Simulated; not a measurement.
Zn started at a second open point in rutile SnO2, 73 atoms, charge +2

All numbers come from an electronic-structure code (PAW, plane waves, no spin–orbit coupling) at the single k point (¼, ¼, ¼) without its symmetry partners. The atoms were relaxed with PBEsol in a fixed cell; other functionals are single points on those atoms unless said otherwise. The valence top and gap of the host come from its small cell on a dense mesh, with the band extrema sought between the mesh points, lined up by the mean potential, PBEsol gap 0.92 eV, HSE06 gap 2.75 eV. The charge correction uses an assumed dielectric constant of 12.

Relaxed structure:

```
CELL_PARAMETERS angstrom
9.53809 0.00000 0.00000
0.00000 9.53809 0.00000
0.00000 0.00000 9.63630
ATOMIC_POSITIONS crystal
Sn 0.99856 0.00164 0.00065
Sn 0.00660 0.99983 0.32983
Sn 0.00310 0.00066 0.66798
Sn 0.99791 0.50188 0.00062
Sn 0.00053 0.49830 0.33253
Sn 0.02532 0.49636 0.67149
Sn 0.50223 0.99875 0.00064
Sn 0.49416 0.00053 0.32982
Sn 0.49769 0.99972 0.66797
Sn 0.50286 0.49852 0.00063
Sn 0.50023 0.50200 0.33253
Sn 0.47547 0.50403 0.67147
Sn 0.25210 0.25266 0.16608
Sn 0.25067 0.24693 0.49838
Sn 0.24998 0.24365 0.83680
Sn 0.24867 0.74771 0.16609
Sn 0.25010 0.75343 0.49838
Sn 0.25081 0.75672 0.83681
Sn 0.75215 0.25232 0.16583
Sn 0.74673 0.22685 0.49479
Sn 0.74833 0.24887 0.83430
Sn 0.74862 0.74803 0.16587
Sn 0.75404 0.77352 0.49482
Sn 0.75247 0.75155 0.83432
O 0.15311 0.15262 0.00240
O 0.15472 0.15445 0.33214
O 0.15223 0.15411 0.66632
O 0.15000 0.65489 0.99890
O 0.15078 0.65359 0.33452
O 0.16308 0.65395 0.66832
O 0.65232 0.15499 0.00037
O 0.64940 0.15087 0.32670
O 0.65306 0.15117 0.66798
O 0.65592 0.65092 0.99793
O 0.65782 0.65354 0.34055
O 0.64787 0.65773 0.66196
O 0.35075 0.34550 0.99890
O 0.35001 0.34673 0.33452
O 0.33769 0.34643 0.66829
O 0.34767 0.84776 0.00243
O 0.34601 0.84594 0.33215
O 0.34866 0.84617 0.66632
O 0.84490 0.34942 0.99794
O 0.84299 0.34675 0.34050
O 0.85284 0.34275 0.66192
O 0.84844 0.84543 0.00042
O 0.85127 0.84957 0.32672
O 0.84775 0.84922 0.66799
O 0.09603 0.40302 0.16634
O 0.09992 0.40316 0.49812
O 0.10061 0.39985 0.84014
O 0.09833 0.90303 0.16442
O 0.09693 0.90278 0.50033
O 0.09655 0.90499 0.83410
O 0.60029 0.40598 0.16837
O 0.59536 0.39991 0.50579
O 0.59802 0.40857 0.82504
O 0.59624 0.90071 0.16743
O 0.59717 0.91272 0.49806
O 0.59755 0.90183 0.83251
O 0.40238 0.09730 0.16441
O 0.40381 0.09756 0.50033
O 0.40426 0.09542 0.83410
O 0.40475 0.59735 0.16636
O 0.40088 0.59722 0.49809
O 0.40008 0.60046 0.84014
O 0.90453 0.09965 0.16743
O 0.90366 0.08774 0.49807
O 0.90322 0.09856 0.83250
O 0.90048 0.59436 0.16839
O 0.90542 0.60050 0.50578
O 0.90282 0.59186 0.82503
Zn 0.75036 0.50024 0.59021
```

Chemical potentials μ are those of reference phases of the elements at zero temperature by the same functional (the usual solids, diamond for C, grey Sn, and the molecules H2, N2, O2, F2, Cl2, Br2 and S8).

| functional | E(defect) − E(host) − Σ nμ + q·E_VBM (eV) | monopole (eV) | alignment (eV) | formation energy at E_F = VBM (eV) | moment (μB) | wall time, shared host |
| --- | --- | --- | --- | --- | --- | --- |
| PBEsol | -2.84 | 0.71 | 0.34 | -1.79 | 0 (no spin) | 7.9 s on NVIDIA GB300 (relaxation) |

Question: Estimate the formation energy and moment that HSE06 gives on these atoms.

Answer: -4.07 eV at E_F = VBM (-5.14 eV before the monopole term 0.71 eV and the alignment 0.36 eV), moment 0 (no spin).

HSE06 one-electron levels near the gap (the ten most localised at most), from the host's valence top, not corrected for the charge's images:

| level (eV) | spin | filling | atoms sharing it | element of the atom with most weight |
| --- | --- | --- | --- | --- |
| -0.10 | both | 2.00 | 39.6 | spread |

All elements are taken at their own reference at once; growth conditions shift these energies, within the limits that competing phases set.

One k point and a cell of this size can leave errors of several tenths of an eV in such numbers.
